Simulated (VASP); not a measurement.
VASP 6.6.1 run: MgCl$_{2}$

INCAR

```
LWAVE = .FALSE.
NSW = 0
LREAL = .FALSE.
NELM = 74
IBRION = -1
NELECT = 16.5
NBANDS = 15
EDIFF = 1E-7
SIGMA = 0.02
ENCUT = 520
GGA = PE
PREC = Accurate
ISIF = 2
ISMEAR = -1
LCHARG = .FALSE.
LASPH = .TRUE.
```

KPOINTS

```
KPOINTS created by Atomic Simulation Environment
0
Gamma
8 8 8
0 0 0
```

POSCAR

```
Mg Cl
 1.0000000000000000
     1.7657080631221609    1.0194320255705391    5.6893065960970137
    -1.7657080631221609    1.0194320255705391    5.6893065960970137
     0.0000000000000000   -2.0388640510910774    5.6893065961059728
 Mg  Cl
   1   2
Cartesian
 -0.0000000000000000  0.0000000000000000  0.0000000000000000
  0.0000000000000000  0.0000000000125997  4.3009109972216475
  0.0000000000000000  0.0000000000374013 12.7670087910783536
```

The recommended PBE PAW datasets give the neutral cell 16 valence electrons.

Command

```
mpirun -np 1 vasp_std
```

OSZICAR

```
N       E                     dE             d eps       ncg     rms          rms(c)
DAV:   1     0.920036966540E+02    0.92004E+02   -0.70056E+03  1982   0.918E+02
DAV:   2    -0.992165627144E+00   -0.92996E+02   -0.86773E+02  2860   0.177E+02
DAV:   3    -0.708937979708E+01   -0.60972E+01   -0.60627E+01  2706   0.497E+01
DAV:   4    -0.714962620407E+01   -0.60246E-01   -0.60225E-01  2363   0.599E+00
DAV:   5    -0.715069399935E+01   -0.10678E-02   -0.10678E-02  2671   0.803E-01    0.123E+01
DAV:   6    -0.679132971384E+01    0.35936E+00   -0.67366E-01  2041   0.455E+00    0.626E+00
DAV:   7    -0.677902151982E+01    0.12308E-01   -0.14358E-01  2272   0.223E+00    0.184E+00
DAV:   8    -0.678052082840E+01   -0.14993E-02   -0.69723E-03  2496   0.609E-01    0.248E-01
DAV:   9    -0.678055429791E+01   -0.33470E-04   -0.48594E-04  2671   0.138E-01    0.702E-02
DAV:  10    -0.678065722440E+01   -0.10293E-03   -0.16983E-04  2342   0.903E-02    0.146E-02
DAV:  11    -0.678066343463E+01   -0.62102E-05   -0.79442E-06  2643   0.228E-02    0.154E-02
DAV:  12    -0.678066402162E+01   -0.58698E-06   -0.10033E-06  2496   0.671E-03    0.352E-03
DAV:  13    -0.678066482196E+01   -0.80034E-06   -0.12000E-06  2391   0.735E-03    0.146E-03
DAV:  14    -0.678066470888E+01    0.11308E-06   -0.43350E-08  1969   0.163E-03    0.310E-04
DAV:  15    -0.678066472295E+01   -0.14068E-07   -0.47558E-09  1304   0.503E-04
   1 F= -.67806647E+01 E0= -.67796589E+01  d E =-.201170E-02
```

From OUTCAR

```
k-points           NKPTS =     65   k-points in BZ     NKDIM =     65   number of bands    NBANDS=     15

   NELECT =      16.5000    total number of electrons

   dimension x,y,z NGX =    48 NGY =   48 NGZ =   48
   dimension x,y,z NGXF=    96 NGYF=   96 NGZF=   96

  energy-cutoff  :      520.00
  volume of cell :       61.45
      direct lattice vectors                 reciprocal lattice vectors
     1.765708063  1.019432026  5.689306596     0.283172519  0.163489730  0.058589448
    -1.765708063  1.019432026  5.689306596    -0.283172519  0.163489730  0.058589448
     0.000000000 -2.038864051  5.689306596     0.000000000 -0.326979460  0.058589448

 k-points in reciprocal lattice and weights: KPOINTS created by Atomic Simulation Env
   0.00000000  0.00000000  0.00000000       0.002
   0.12500000  0.00000000  0.00000000       0.012
   0.25000000  0.00000000  0.00000000       0.012
   0.37500000 -0.00000000  0.00000000       0.012
   0.50000000  0.00000000  0.00000000       0.006
   0.12500000  0.12500000  0.00000000       0.012
   0.25000000  0.12500000  0.00000000       0.023
   0.37500000  0.12500000  0.00000000       0.023
   ...

 E-fermi :   7.9674

 k-point     1 :       0.0000    0.0000    0.0000
  band No.  band energies     occupation
      1     -13.2507      2.00000
      2     -12.2919      2.00000
      3      -2.8104      2.00000
      4       0.2070      2.00000
      5       0.2070      2.00000
      6       0.7015      2.00000
      7       0.7015      2.00000
      8       0.8853      2.00000
      9       6.5762      2.00000
     10       7.8951      1.94758
     11      11.1571      0.00000
     12      11.1571      0.00000
     13      11.9204      0.00000
     14      11.9204      0.00000
     15      12.2597      0.00000

 k-point     2 :       0.1250    0.0000    0.0000
  band No.  band energies     occupation
      1     -13.1477      2.00000
      2     -12.2517      2.00000
      3      -2.6615      2.00000
      4      -0.2853      2.00000
      5       0.1125      2.00000
      6       0.1453      2.00000
      7       0.5934      2.00000
      8       0.8026      2.00000
      9       7.2376      2.00000
     10       8.5044      0.00000
     11      10.3911      0.00000
     12      11.3361      0.00000
     13      11.5009      0.00000
     14      12.3043      0.00000
     15      12.6350      0.00000

 k-point     3 :       0.2500    0.0000    0.0000
  band No.  band energies     occupation
      1     -12.8718      2.00000
      2     -12.1640      2.00000
      3      -2.2821      2.00000
      4      -1.2805      2.00000
      5      -0.8647      2.00000
      6      -0.0987      2.00000
      7       0.3465      2.00000
      8       0.5187      2.00000
      9       8.3261      0.00000
     10       8.9606      0.00000
     11      10.2270      0.00000
     12      10.7833      0.00000
     13      12.0959      0.00000
     14      12.1079      0.00000
     15      13.0495      0.00000

 ...

  Total        8.2786009      8.2786009      6.9673863      0.0000000     -0.0000000      0.0000000
  in kB      215.8637758    215.8637758    181.6739706      0.0000000     -0.0000000      0.0000000
  external PRESSURE =     204.4671741 kB  Pullay stress =       0.0000000 kB

 POSITION                                       TOTAL-FORCE (eV/Angst)
 -----------------------------------------------------------------------------------
      0.00000      0.00000      0.00000         0.000000     -0.000000     -0.000000
      0.00000      0.00000      4.30091         0.000000     -0.000000     -0.477589
      0.00000      0.00000     12.76701         0.000000      0.000000      0.477589
 -----------------------------------------------------------------------------------
    total drift:                                0.000000      0.000000     -0.000000

  FREE ENERGIE OF THE ION-ELECTRON SYSTEM (eV)
  ---------------------------------------------------
  free  energy   TOTEN  =        -6.7806647230 eV

  energy  without entropy=       -6.7786530184  energy(sigma->0) =       -6.77965887
```

It converged. Results: pressure 20.4 GPa; largest force 0.48 eV/Å.

The cell is charged and sits in a uniform background.

On sound settings PBE gives a gap of 5.85 eV on its mesh and a pressure of 4.5 GPa for the intended cell.

The run took about 66 s on one core of a shared host (Intel Xeon 6975P-C) and held 0.34 GiB at most.
